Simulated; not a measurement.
# LuSe (CsCl type): equation of state

Aim: the bulk modulus of LuSe (CsCl type) from energies at several volumes around the relaxed one. The start comes from a prototype table, not from a measured structure.

Computed with an electronic-structure code (DFT PBE, scalar-relativistic, plane waves, PAW, unless a step's input says otherwise).

**1. Starting point**

The structure is cubic, space group Pm-3m (No. 221). The conventional cell has a = 3.489 Å, b = 3.489 Å, c = 3.489 Å, α = 90.00°, β = 90.00°, γ = 90.00°. Lu (site symmetry m-3m) has 8 Se at 3.02 Å as nearest neighbours. Around Se (site symmetry m-3m) lie 8 Lu at 3.02 Å.

As a file:

```cif
data_structure
_symmetry_space_group_name_H-M 'Pm-3m'
_symmetry_Int_Tables_number 221
_cell_length_a 3.4893
_cell_length_b 3.4893
_cell_length_c 3.4893
_cell_angle_alpha 90.000
_cell_angle_beta 90.000
_cell_angle_gamma 90.000
_cell_volume 42.48
loop_
_atom_site_label
_atom_site_type_symbol
_atom_site_symmetry_multiplicity
_atom_site_Wyckoff_symbol
_atom_site_fract_x
_atom_site_fract_y
_atom_site_fract_z
_atom_site_occupancy
Lu1 Lu 1 a 0.00000 0.00000 0.00000 1
Se1 Se 1 b 0.50000 0.50000 0.50000 1
```

This cell comes from an earlier session at PBE: 21.242 Å³/atom at -0.05 GPa, on a 10×10×10 mesh.

Volume factors to run: 0.980, 1.020, 0.960, 1.040, 1.070, 1.100, 0.945.

**2. Scaling the volume by 0.980**

input.yaml

```yaml
crystal:
  lattice:
    - [3.4659109862, 0.0, 0.0]
    - [0.0, 3.4659109862, 0.0]
    - [0.0, 0.0, 3.4659109862]
  atoms:
    - { symbol: Lu, position: [0.0, 0.0, 0.0] }
    - { symbol: Se, position: [0.5, 0.5, 0.5] }
basis:
  ecutwfc: 420
  ecutrho_ratio: 4
kpoints:
  mp_grid: { grid: [10, 10, 10] }
hamiltonian:
  xc: pbe
scf:
  occupations: { method: gaussian, width: 0.05 }
output:
  forces: true
  stress: true
  eigenvalues: true
```

Run with:

```sh
$ dft run input.yaml --threads 2 --pin off --max-ram 2662MiB --backend cpu --events-out ev --progress --plain --runs-dir out
```

Log (excerpt; [...] marks lines left out):

```text
Warning: RAYON_NUM_THREADS=2 ignored (pool sized by the plan → 2); use --threads N
[...]
Pseudopotentials: kind: paw
Pseudopotential: Lu, paw, valence charge 25, recommended cutoff 420 eV (normal), Lu.paw
Pseudopotential: Se, paw, valence charge 16, recommended cutoff 420 eV (normal), Se.paw
Functional definition: PBE
[...]
Crystal: 2 atoms, lattice volume = 41.634 Å³
Basis set: ecut = 420 eV, 799 PW (Γ), exchange–correlation on 48×48×48 points (8 copies of the dense FFT grid, shifted against one another)
Bands: 25, of which v1, the nominal top of the filled ones, is band 21 counted from 1 (20 counted from 0)
Symmetry: 48 space group operations
Space group: Pm-3m (ITA 221), of the structure as read, at distance tolerance 3.5e-5 Å
k-points: 56 of 1000
[...]
SCF iter   1: F=—  HF=-20204.079808 eV  |F-HF|=—  |Δ(HF+E_count)|=         —  Δρ=3.23e-3  dr2=6.81e-3  ethr=1.77e-3  ⟨swp⟩=5.2  Hψ=6603  notcnv=0
[...]
SCF iter   8: F=-20204.076050 eV  HF=-20204.076050 eV  |F-HF|=3.35e-10  |Δ(HF+E_count)|=   1.69e-8  Δρ=4.47e-6  dr2=7.34e-9  ethr=2.44e-10  ⟨swp⟩=8.5  Hψ=8277  notcnv=0
[...]
SCF converged after 8 iterations
Free energy (F): -20204.076050 eV
[...]
E sigma→0 (E₀):  -20204.074777 eV
Entropy (-TS):   -0.002545 eV (-1.272 meV/atom)
Fermi energy:    16.383461 eV
[...]
--- Forces (eV/Å), atoms counted from 1 ---
  atom   1  Lu    -0.00000000    -0.00000000     0.00000000
  atom   2  Se     0.00000000    -0.00000000     0.00000000
[...]
--- Stress (GPa, compression-positive) ---
        1.691656      -0.000000       0.000000
       -0.000000       1.691656       0.000000
        0.000000       0.000000       1.691656
  P = ⅓ Tr σ = 1.6917 GPa (16.917 kbar)
--- Band table (eV; the first three rows and the last of 56) ---
  k-point 0: bands = ["-40.3928", "-32.0581", "-32.0581", "-32.0581", "-32.0562", "-32.0562", "-10.9982", "-10.9982", "-10.9982", "1.1705", "10.8138", "10.8138", "10.8138", "10.8356", "10.8356", "10.8356", "10.8558", "14.2909", "14.2909", "14.2909", "15.0973", "15.0973", "16.8506", [...]
[...]
```

Run time: 2.4 s. Hardware: 2 threads of Arm Neoverse V1, shared host; peak memory 0.36 GiB.

In short: volume 20.817 Å³/atom, pressure 1.69 GPa, no gap.

**3. Volume × 1.020**

input.yaml: that of step 2 with these lines changed.

```diff
@@ -2,5 +2,5 @@
   lattice:
-    - [3.4659109862, 0.0, 0.0]
-    - [0.0, 3.4659109862, 0.0]
-    - [0.0, 0.0, 3.4659109862]
+    - [3.5124388333, 0.0, 0.0]
+    - [0.0, 3.5124388333, 0.0]
+    - [0.0, 0.0, 3.5124388333]
   atoms:
```

Run with:

```sh
$ dft run input.yaml --threads 2 --pin off --max-ram 2662MiB --backend cpu --events-out ev --progress --plain --runs-dir out
```

Log (excerpt; [...] marks lines left out):

```text
Warning: RAYON_NUM_THREADS=2 ignored (pool sized by the plan → 2); use --threads N
[...]
[... 4 set-up lines as earlier in the session ...]
[...]
Crystal: 2 atoms, lattice volume = 43.334 Å³
Basis set: ecut = 420 eV, 847 PW (Γ), exchange–correlation on 48×48×48 points (8 copies of the dense FFT grid, shifted against one another)
Bands: 25, of which v1, the nominal top of the filled ones, is band 21 counted from 1 (20 counted from 0)
[... 2 set-up lines as earlier in the session ...]
k-points: 56 of 1000
[...]
SCF iter   1: F=—  HF=-20204.079826 eV  |F-HF|=—  |Δ(HF+E_count)|=         —  Δρ=2.98e-3  dr2=5.87e-3  ethr=1.77e-3  ⟨swp⟩=5.1  Hψ=6535  notcnv=0
[...]
SCF iter   9: F=-20204.075786 eV  HF=-20204.075786 eV  |F-HF|=5.49e-9  |Δ(HF+E_count)|=   2.22e-8  Δρ=8.01e-7  dr2=2.15e-10  ethr=9.52e-12  ⟨swp⟩=5.3  Hψ=5764  notcnv=0
[...]
SCF converged after 9 iterations
Free energy (F): -20204.075786 eV
[...]
E sigma→0 (E₀):  -20204.074501 eV
Entropy (-TS):   -0.002570 eV (-1.285 meV/atom)
Fermi energy:    15.696404 eV
[...]
--- Forces (eV/Å), atoms counted from 1 ---
  atom   1  Lu    -0.00000000     0.00000000     0.00000000
  atom   2  Se     0.00000000    -0.00000000     0.00000000
[...]
--- Stress (GPa, compression-positive) ---
       -1.621400      -0.000000       0.000000
       -0.000000      -1.621400       0.000000
        0.000000       0.000000      -1.621400
  P = ⅓ Tr σ = -1.6214 GPa (-16.214 kbar)
--- Band table (eV; the first three rows and the last of 56) ---
  k-point 0: bands = ["-41.2186", "-32.7546", "-32.7546", "-32.7546", "-32.7528", "-32.7528", "-11.8219", "-11.8219", "-11.8219", "0.6569", "10.0028", "10.0028", "10.0028", "10.0184", "10.0184", "10.0184", "10.0353", "13.5463", "13.5463", "13.5463", "14.4907", "14.4907", "15.8096", [...]
[...]
```

Run time: 3 s. Hardware: 2 threads of Arm Neoverse V1, shared host; peak memory 0.36 GiB.

In short: volume 21.667 Å³/atom, pressure -1.62 GPa, metallic.

**4. At 0.960 of the relaxed volume**

input.yaml: that of step 3 with these lines changed.

```diff
@@ -2,5 +2,5 @@
   lattice:
-    - [3.5124388333, 0.0, 0.0]
-    - [0.0, 3.5124388333, 0.0]
-    - [0.0, 0.0, 3.5124388333]
+    - [3.4421711248, 0.0, 0.0]
+    - [0.0, 3.4421711248, 0.0]
+    - [0.0, 0.0, 3.4421711248]
   atoms:
```

Run with:

```sh
$ dft run input.yaml --threads 2 --pin off --max-ram 2662MiB --backend cpu --events-out ev --progress --plain --runs-dir out
```

Log (excerpt; [...] marks lines left out):

```text
Warning: RAYON_NUM_THREADS=2 ignored (pool sized by the plan → 2); use --threads N
[...]
[... 4 set-up lines as earlier in the session ...]
[...]
Crystal: 2 atoms, lattice volume = 40.785 Å³
Basis set: ecut = 420 eV, 799 PW (Γ), exchange–correlation on 48×48×48 points (8 copies of the dense FFT grid, shifted against one another)
Bands: 25, of which v1, the nominal top of the filled ones, is band 21 counted from 1 (20 counted from 0)
[... 1 set-up line as earlier in the session ...]
Space group: Pm-3m (ITA 221), of the structure as read, at distance tolerance 3.4e-5 Å
k-points: 56 of 1000
[...]
SCF iter   1: F=—  HF=-20204.065906 eV  |F-HF|=—  |Δ(HF+E_count)|=         —  Δρ=3.31e-3  dr2=7.08e-3  ethr=1.77e-3  ⟨swp⟩=5.1  Hψ=6620  notcnv=0
[...]
SCF iter   8: F=-20204.062018 eV  HF=-20204.062018 eV  |F-HF|=5.35e-10  |Δ(HF+E_count)|=   2.53e-8  Δρ=4.80e-6  dr2=7.79e-9  ethr=2.44e-10  ⟨swp⟩=8.4  Hψ=8172  notcnv=0
[...]
SCF converged after 8 iterations
Free energy (F): -20204.062018 eV
[...]
E sigma→0 (E₀):  -20204.060734 eV
Entropy (-TS):   -0.002567 eV (-1.283 meV/atom)
Fermi energy:    16.746033 eV
[...]
--- Forces (eV/Å), atoms counted from 1 ---
  atom   1  Lu    -0.00000000    -0.00000000    -0.00000000
  atom   2  Se     0.00000000     0.00000000     0.00000000
[...]
--- Stress (GPa, compression-positive) ---
        3.634194      -0.000000       0.000000
       -0.000000       3.634194       0.000000
        0.000000       0.000000       3.634194
  P = ⅓ Tr σ = 3.6342 GPa (36.342 kbar)
--- Band table (eV; the first three rows and the last of 56) ---
  k-point 0: bands = ["-39.9587", "-31.6893", "-31.6893", "-31.6893", "-31.6874", "-31.6874", "-10.5651", "-10.5651", "-10.5651", "1.4420", "11.2397", "11.2397", "11.2397", "11.2650", "11.2650", "11.2650", "11.2870", "14.6874", "14.6874", "14.6874", "15.4169", "15.4169", "17.4066", [...]
[...]
```

It took 2.4 s on 2 threads of Arm Neoverse V1, shared host; peak memory 0.36 GiB.

Result: volume 20.392 Å³/atom, pressure 3.63 GPa, a metal on this mesh.

**5. Volume × 1.040**

input.yaml: that of step 4 with these lines changed.

```diff
@@ -2,5 +2,5 @@
   lattice:
-    - [3.4421711248, 0.0, 0.0]
-    - [0.0, 3.4421711248, 0.0]
-    - [0.0, 0.0, 3.4421711248]
+    - [3.5352475168, 0.0, 0.0]
+    - [0.0, 3.5352475168, 0.0]
+    - [0.0, 0.0, 3.5352475168]
   atoms:
@@ -21 +21,5 @@
   eigenvalues: true
+  write_density: true
+  write_potential: true
+  elf: true
+  volumetric_format: npy
```

Run with:

```sh
$ dft run input.yaml --threads 2 --pin off --max-ram 2662MiB --backend cpu --events-out ev --progress --plain --runs-dir out
```

Log (excerpt; [...] marks lines left out):

```text
Warning: RAYON_NUM_THREADS=2 ignored (pool sized by the plan → 2); use --threads N
[...]
[... 4 set-up lines as earlier in the session ...]
[...]
Crystal: 2 atoms, lattice volume = 44.183 Å³
Basis set: ecut = 420 eV, 847 PW (Γ), exchange–correlation on 48×48×48 points (8 copies of the dense FFT grid, shifted against one another)
Bands: 25, of which v1, the nominal top of the filled ones, is band 21 counted from 1 (20 counted from 0)
[... 2 set-up lines as earlier in the session ...]
k-points: 56 of 1000
[...]
SCF iter   1: F=—  HF=-20204.067418 eV  |F-HF|=—  |Δ(HF+E_count)|=         —  Δρ=2.83e-3  dr2=5.37e-3  ethr=1.77e-3  ⟨swp⟩=5.2  Hψ=6541  notcnv=0
[...]
SCF iter   9: F=-20204.063495 eV  HF=-20204.063495 eV  |F-HF|=1.91e-9  |Δ(HF+E_count)|=   2.46e-8  Δρ=5.03e-7  dr2=6.71e-11  ethr=9.12e-12  ⟨swp⟩=9.6  Hψ=10372  notcnv=0
[...]
SCF converged after 9 iterations
Free energy (F): -20204.063495 eV
[...]
E sigma→0 (E₀):  -20204.062158 eV
Entropy (-TS):   -0.002674 eV (-1.337 meV/atom)
Fermi energy:    15.368565 eV
[...]
--- Forces (eV/Å), atoms counted from 1 ---
  atom   1  Lu    -0.00000000     0.00000000     0.00000000
  atom   2  Se    -0.00000000    -0.00000000     0.00000000
[...]
--- Stress (GPa, compression-positive) ---
       -2.972786      -0.000000       0.000000
       -0.000000      -2.972786       0.000000
        0.000000       0.000000      -2.972786
  P = ⅓ Tr σ = -2.9728 GPa (-29.728 kbar)
--- Band table (eV; the first three rows and the last of 56) ---
  k-point 0: bands = ["-41.6134", "-33.0818", "-33.0818", "-33.0818", "-33.0801", "-33.0801", "-12.2153", "-12.2153", "-12.2153", "0.4145", "9.6150", "9.6150", "9.6150", "9.6280", "9.6280", "9.6280", "9.6435", "13.1972", "13.1972", "13.1972", "14.2021", "14.2021", "15.3217", "19.1301", "19.1301"]
[...]
```

Wall time 4.1 s (2 threads of Arm Neoverse V1, shared host); peak memory 0.36 GiB.

In short: volume 22.092 Å³/atom, pressure -2.97 GPa, a metal on this mesh.

Density in a lattice plane of the grid's cell (edges 3.54 and 3.54 Å, at 0.000 of the third edge), which holds Lu.

Ten even steps from '0' (0.10 e/Å³) to '9' (47.47 e/Å³):
```
864210000000000000001246
442100000000000000000124
211000000000000000000011
000000000000000000000000
000000000000000000000000
000000000000000000000000
000000000000000000000000
000000000000000000000000
000000000000000000000000
000000000000000000000000
000000000000000000000000
000000000000000000000000
000000000000000000000000
000000000000000000000000
000000000000000000000000
000000000000000000000000
211000000000000000000011
442100000000000000000124
864210000000000000001246
985310000000000000001358
```
Columns run along the first of these edges and rows up along the second, over one cell in 24 and 20 even steps from the bottom left corner. Atoms in the plane (fractional): Lu at (0.00, 0.00).

ELF in the same plane.

Values, 12 rows by 12 columns:
```
0.85 0.86 0.81 0.47 0.14 0.17 0.26 0.17 0.14 0.47 0.81 0.86
0.85 0.81 0.61 0.24 0.09 0.15 0.21 0.15 0.09 0.24 0.61 0.81
0.57 0.47 0.24 0.09 0.08 0.14 0.17 0.14 0.08 0.09 0.24 0.47
0.18 0.14 0.09 0.08 0.11 0.13 0.14 0.13 0.11 0.08 0.09 0.14
0.19 0.17 0.15 0.14 0.13 0.12 0.12 0.12 0.13 0.14 0.15 0.17
0.29 0.26 0.21 0.17 0.14 0.12 0.11 0.12 0.14 0.17 0.21 0.26
0.19 0.17 0.15 0.14 0.13 0.12 0.12 0.12 0.13 0.14 0.15 0.17
0.18 0.14 0.09 0.08 0.11 0.13 0.14 0.13 0.11 0.08 0.09 0.14
0.57 0.47 0.24 0.09 0.08 0.14 0.17 0.14 0.08 0.09 0.24 0.47
0.85 0.81 0.61 0.24 0.09 0.15 0.21 0.15 0.09 0.24 0.61 0.81
0.85 0.86 0.81 0.47 0.14 0.17 0.26 0.17 0.14 0.47 0.81 0.86
0.79 0.85 0.85 0.57 0.18 0.19 0.29 0.19 0.18 0.57 0.85 0.85
```
Columns run along the first of these edges and rows up along the second, over one cell in 12 and 12 even steps from the bottom left corner. Atoms in the plane (fractional): Lu at (0.00, 0.00).

Both are smooth fields of the valence electrons: close to the nuclei they are not physical.

Maxima of ELF outside the ion cores: 0.79 in the shell around Se, 0.9 Å from Se.

ELF in the plane through atom 1 (Lu) and two of its nearest Se neighbours, 7.2 Å on a side, that atom in the middle and its first bond to the right.

Ten even steps from '0' (0.07) to '9' (0.86):
```
2014787510036888898741026
3028999950168863479850169
3038999960168851168850179
2017999830158986688740048
1001355310136889887410002
1221000012112467642001210
5777532221000001110146776
8899874201367520013688898
8547886203899983016886458
7203897204999994027983027
8546886103899983026887458
8988863100257631024789988
6776410111000001222357775
0121002467642112100001221
2000147889886310135531001
8400478866898510389997102
9710588611588610699998303
9610589743688610599998203
6201478988886300157874102
```
Atoms in the plane (Å from the middle): Se (1.0, 2.9), Se (3.1, 0.0), Se (-3.1, 0.0), Se (-1.0, -2.9), Lu (-2.0, 2.9), Lu (0.0, 0.0), Lu (2.0, -2.9).

(Continued in part 2 of 2.)
